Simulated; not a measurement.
All numbers below come from DFT PBE, scalar-relativistic, plane waves, PAW, and for the lanthanide a 4f-in-core norm-conserving potential. All cells share a 690 eV cutoff and Γ-centred k meshes spaced at most about 0.3 Å⁻¹ (about 0.25 or finer for metals, 2π included). No spin polarisation.

All energies are static (0 K, no zero-point motion).

Two forms of SmF were relaxed alike.

1.

```
Sm F
1.0
     3.76671    0.00000    0.00000
    -1.88336    3.26207    0.00000
     0.00000    0.00000    4.46481
Sm F
1 1
Cartesian
  0.0000 0.0000 2.2324
  0.0000 0.0000 0.0000
```

2.

```
Sm F
1.0
     0.00000    2.61248    2.61248
     2.61248    0.00000    2.61248
     2.61248    2.61248    0.00000
Sm F
1 1
Cartesian
  0.0000 0.0000 0.0000
  2.6125 2.6125 2.6125
```

Question: Which form is favoured at zero pressure, and by what margin per atom?

Answer: Cell 1 is lower, by 251 meV/atom. Cell 1 has space group P6/mmm (No. 191), 27.4 Å³/atom and no gap on its mesh; cell 2 has the rock salt type, space group Fm-3m (No. 225), 17.8 Å³/atom and no gap. Counting F atoms around Sm (those within 1.25 times the shortest such distance or 1.15 times the sum of covalent radii, 1.27 where that leaves under three), cell 1 has Sm 2 and cell 2 has Sm 6. The lower one is the more open, so pressure narrows the difference. Both come from invented guesses.

Cells relaxed within their symmetry can be saddle points.

The lanthanide is trivalent by construction, without f bands, f moments or other valences.
